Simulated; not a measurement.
All numbers below come from DFT PBE, scalar-relativistic, plane waves, PAW, and for the lanthanide a 4f-in-core norm-conserving potential. Settings: cutoff 630 eV, Γ-centred meshes spaced at most about 0.3 Å⁻¹, and about 0.25 Å⁻¹ or finer for metals (2π included), Gaussian smearing. No spin polarisation.

All energies are static (0 K, no zero-point motion).

**Question.** Which of these relaxed structures of DyZn is the lowest in energy?
A.

```cif
data_structure
_symmetry_space_group_name_H-M 'P6_3/mmc'
_symmetry_Int_Tables_number 194
_cell_length_a 4.9774
_cell_length_b 4.9774
_cell_length_c 4.5583
_cell_angle_alpha 90.000
_cell_angle_beta 90.000
_cell_angle_gamma 120.000
_cell_volume 97.80
loop_
_atom_site_label
_atom_site_type_symbol
_atom_site_symmetry_multiplicity
_atom_site_Wyckoff_symbol
_atom_site_fract_x
_atom_site_fract_y
_atom_site_fract_z
_atom_site_occupancy
Dy1 Dy 2 d 0.33333 0.66667 0.75000 1
Zn1 Zn 2 b 0.00000 0.00000 0.25000 1
```

B.

```cif
data_structure
_symmetry_space_group_name_H-M 'Pm-3m'
_symmetry_Int_Tables_number 221
_cell_length_a 3.5562
_cell_length_b 3.5562
_cell_length_c 3.5562
_cell_angle_alpha 90.000
_cell_angle_beta 90.000
_cell_angle_gamma 90.000
_cell_volume 44.98
loop_
_atom_site_label
_atom_site_type_symbol
_atom_site_symmetry_multiplicity
_atom_site_Wyckoff_symbol
_atom_site_fract_x
_atom_site_fract_y
_atom_site_fract_z
_atom_site_occupancy
Dy1 Dy 1 b 0.50000 0.50000 0.50000 1
Zn1 Zn 1 a 0.00000 0.00000 0.00000 1
```

C.

```cif
data_structure
_symmetry_space_group_name_H-M 'R-3m:H'
_symmetry_Int_Tables_number 166
_cell_length_a 3.6104
_cell_length_b 3.6104
_cell_length_c 13.2552
_cell_angle_alpha 90.000
_cell_angle_beta 90.000
_cell_angle_gamma 120.000
_cell_volume 149.63
loop_
_atom_site_label
_atom_site_type_symbol
_atom_site_symmetry_multiplicity
_atom_site_Wyckoff_symbol
_atom_site_fract_x
_atom_site_fract_y
_atom_site_fract_z
_atom_site_occupancy
Dy1 Dy 3 b 0.66667 0.33333 0.83333 1
Zn1 Zn 3 a 0.00000 0.00000 0.00000 1
```

**Answer.** B. The next of these, C, lies 217 meV/atom higher. Forms: B caesium chloride type, Pm-3m; C CuPt (L1_1) type, R-3m; A P6_3/mmc. Counting all near atoms (those within 1.25 times the shortest distance at each site; a plus sign parts nearer from farther groups): B has Dy 8+6, Zn 8+6; C has Dy 6+6, Zn 6+6; A has Dy 3, Zn 2. Origin: A and C, invented; B, reached from a Materials Project cell, among other starts.

Cells relaxed within their symmetry can be saddle points. Some structure types and database cells were kept out of the candidates from the start, so a known form may be missing.

The lanthanide is trivalent by construction, without f bands, f moments or other valences.
